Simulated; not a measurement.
A crystal relaxed with r2SCAN in a plane-wave code has space group I4/mmm (No. 139) and a = 6.515 Å, c = 12.938 Å.

| atom | site | x | y | z |
| --- | --- | --- | --- | --- |
| Ca | 2a | 0.0000 | 0.0000 | 0.0000 |
| Xx | 4e | 0.5000 | 0.5000 | 0.2664 |
| Ba | 4d | 0.5000 | 0.0000 | 0.2500 |
| Xx | 4c | 0.5000 | 0.0000 | 0.0000 |
| Ba | 2b | 0.5000 | 0.5000 | 0.0000 |

The r2SCAN gap is direct at Γ: 2.41 eV. HSE06 gives a direct gap of 2.87 eV at Γ. Meshes: r2SCAN 6×6×6, HSE06 4×4×4. r2SCAN's ε∞ is 4.9 along x and y, 4.8 along z.

**Question.** Which element is Xx?
A. Se
B. Te
C. O
D. S

**Answer.** A. Xx is Se: an ordered 8-atom cell of Ba3CaSe4 on the rocksalt lattice (I4/mmm). Ca is surrounded by 6 Se at 3.02–3.26 Å; Se is surrounded by 1 Ca at 3.02 Å and 5 Ba at 3.26–3.45 Å; Ba is surrounded by 6 Se at 3.23–3.26 Å; Se is surrounded by 4 Ba at 3.23–3.26 Å and 2 Ca at 3.26 Å; Ba is surrounded by 6 Se at 3.26–3.45 Å.

These are computed values for a spin-unpolarised cell that may be hypothetical; none is a measurement.

The runs are scalar-relativistic, without spin-orbit coupling.

For a response run the program warns that the ground state's bands aren't all converged, so ε∞ carries an extra error.
